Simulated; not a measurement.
All numbers below come from DFT PBE, scalar-relativistic, plane waves, PAW. Settings: cutoff 420 eV, Γ-centred meshes spaced at most about 0.3 Å⁻¹, and about 0.25 Å⁻¹ or finer for metals (2π included), Gaussian smearing. No spin polarisation.

Each guess is relaxed in cell and atoms at zero pressure, on a coarse mesh first where it starts far from rest and then on a converged one. The steps can't lower the symmetry of the start, but it can rise. Energies are static (0 K, no zero-point motion).

Two unrelaxed guesses for Sc2GaSbAs2:

A.

```cif
data_structure
_symmetry_space_group_name_H-M 'P4/mmm'
_symmetry_Int_Tables_number 123
_cell_length_a 6.6768
_cell_length_b 6.6768
_cell_length_c 5.7799
_cell_angle_alpha 90.000
_cell_angle_beta 90.000
_cell_angle_gamma 90.000
_cell_volume 257.66
loop_
_atom_site_label
_atom_site_type_symbol
_atom_site_symmetry_multiplicity
_atom_site_Wyckoff_symbol
_atom_site_fract_x
_atom_site_fract_y
_atom_site_fract_z
_atom_site_occupancy
Sc1 Sc 2 f 0.00000 0.50000 0.00000 1
Ga1 Ga 1 b 0.00000 0.00000 0.50000 1
Sb1 Sb 1 d 0.50000 0.50000 0.50000 1
As1 As 2 g 0.00000 0.00000 0.33514 1
```

B.

```cif
data_structure
_symmetry_space_group_name_H-M 'P-4m2'
_symmetry_Int_Tables_number 115
_cell_length_a 4.4148
_cell_length_b 4.4148
_cell_length_c 7.3682
_cell_angle_alpha 90.000
_cell_angle_beta 90.000
_cell_angle_gamma 90.000
_cell_volume 143.61
loop_
_atom_site_label
_atom_site_type_symbol
_atom_site_symmetry_multiplicity
_atom_site_Wyckoff_symbol
_atom_site_fract_x
_atom_site_fract_y
_atom_site_fract_z
_atom_site_occupancy
Sc1 Sc 2 g 0.50000 0.00000 0.31821 1
Ga1 Ga 1 a 0.00000 0.00000 0.00000 1
Sb1 Sb 1 b 0.50000 0.50000 0.00000 1
As1 As 2 g 0.50000 0.00000 0.82913 1
```

Question: Which guess leads to the lower structure, and by how much?

Answer: B ends lower, by 0.56 eV/atom. A: P4/mmm at 42.9 Å³/atom → P4/mmm at 26.6 Å³/atom; B: P-4m2 at 23.9 Å³/atom → P-4m2 at 21.0 Å³/atom. Counting As or Sb atoms around Ga and Sc (for each partner element, those within 1.25 times its shortest distance or 1.15 times the sum of covalent radii, where it is the nearest in units of that sum or under 1.3; a plus sign parts groups by distance over the sum of covalent radii), the end of A has Sc 4, Ga 2+4 and the end of B has Sc 7, Ga 4. End of A. Conventional cell: a = 4.436 Å, c = 8.117 Å. Sc has 4 As at 2.71 Å and 4 Sc at 3.14 Å; Ga is surrounded by 2 As at 2.49 Å and 4 Sb at 3.14 Å; around Sb lie 4 Ga at 3.14 Å; As is surrounded by 1 Ga at 2.49 Å, 4 Sc at 2.71 Å and 1 As at 3.13 Å. End of B. Conventional cell: a = 3.958 Å, c = 8.051 Å. Sc is surrounded by 5 As at 2.74–2.80 Å, 2 Ga at 3.27 Å and 2 Sb at 3.27 Å; Ga is surrounded by 4 Sb at 2.80 Å, 4 Sc at 3.27 Å and 4 As at 3.36 Å; around Sb lie 4 Ga at 2.80 Å, 4 Sc at 3.27 Å and 4 As at 3.36 Å; around As lie 5 Sc at 2.74–2.80 Å, 2 Ga at 3.36 Å and 2 Sb at 3.36 Å.

Ends held by symmetry can be saddle points. Spin–orbit coupling, which can matter for Sb, is left out.
